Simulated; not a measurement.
Method: DFT PBE, scalar-relativistic, plane waves, PAW. Settings: cutoff 420 eV, Γ-centred meshes spaced at most about 0.3 Å⁻¹, and about 0.25 Å⁻¹ or finer for metals (2π included), Gaussian smearing. No spin polarisation.

These are static total energies at zero pressure.

Task: Order these relaxed structures of Si4P by energy, lowest first, with the energy over the lowest of them.
A.

```
CELL_PARAMETERS angstrom
-3.35696 3.35696 1.67227
3.35696 -3.35696 1.67227
3.35696 3.35696 -1.67227
ATOMIC_POSITIONS crystal
Si 0.78707 0.50000 0.28707
Si 0.21293 0.50000 0.71293
Si 0.50000 0.78707 0.28707
Si 0.50000 0.21293 0.71293
P 0.00000 0.00000 0.00000
```

B.

```
CELL_PARAMETERS angstrom
4.37314 0.00000 0.00000
-2.18657 3.78725 0.00000
0.00000 0.00000 6.84475
ATOMIC_POSITIONS crystal
Si 0.33333 0.66667 0.00000
Si 0.66667 0.33333 0.00000
Si 0.00000 0.00000 0.33300
Si 0.00000 0.00000 0.66700
P 0.00000 0.00000 0.00000
```

C.

```
CELL_PARAMETERS angstrom
5.35578 -1.69266 0.00000
5.35578 1.69266 0.00000
-1.01697 0.00000 4.37428
ATOMIC_POSITIONS crystal
Si 0.40479 0.40479 0.61211
Si 0.79972 0.79972 0.19976
Si 0.20028 0.20028 0.80024
Si 0.59521 0.59521 0.38789
P 0.00000 0.00000 0.00000
```

Result: C (0 meV/atom), A (155 meV/atom), B (895 meV/atom). Forms: C C2/m; A I4/mmm; B P6/mmm. Counting Si atoms around P (those within 1.25 times the shortest such distance or 1.15 times the sum of covalent radii, 1.27 where that leaves under three; a plus sign parts nearer from farther groups): C has P 6; A has P 8; B has P 2+6. C holds Si–Si bonds in all directions (shortest 2.47 Å); B holds Si–Si nets (shortest 2.29 Å) (bonds between like non-metal atoms; other contacts aren't counted). All come from invented guesses. Even the lowest of the cells shown lies +0.26 eV/atom against the elements.

Cells relaxed within their symmetry can be saddle points. Some structure types and database cells were kept out of the candidates from the start, so a known form may be missing.
